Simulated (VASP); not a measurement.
MoSe2: single point with PBEsol+U

Crystal: MoSe2.

```xyz
3
Lattice="0.0000 3.1517 3.1517 3.1517 0.0000 3.1517 3.1517 3.1517 0.0000" Properties=species:S:1:pos:R:3 pbc="T T T"
Mo    0.0000    0.0000    0.0000
Se    1.5759    1.5759    1.5759
Se    4.7276    4.7276    4.7276
```

Measurements of this composition are mostly on another form, of space group No. 194.

| Property | Result |
| --- | --- |
| Program | VASP 6.6.1 |
| Task | single point |
| Functional | PBEsol |
| Potentials or basis | VASP PAW PBE potentials, release 64 (Mo_sv, Se) |
| Cutoff | 520 eV |
| k mesh | 5 × 5 × 5 |
| Occupations | gaussian, width 0.05 eV |
| Spin | collinear spin, ferromagnetic start |
| Starting moments | [1.0, 0.0, 0.0] μB |
| Fixed moment | 0 μB |
| Hubbard terms | Mo d U = 4 eV |

* Pressure: -7.2 GPa
* Net moment: 0.00 μB per cell
* Valence electrons inside the program's atomic spheres: Mo 12.11; Se 3.80

Eigenvalues of the final occupation matrices:
```tsv
site	spin	trace	eigenvalues
site 1 d	1	1.89	0.32 0.32 0.32 0.47 0.47
site 1 d	2	1.89	0.32 0.32 0.32 0.47 0.47
```

It took 23 s on 1 thread of Intel(R) Xeon(R) 6975P-C (Granite Rapids), with other jobs on the host, peak memory 0.24 GiB.

Caveat: the PAW data sets were made with another functional, which shifts forces and pressure a little; the total moment is fixed, so each spin has its own Fermi level. The state reached can hang on the start; a lower one may exist.
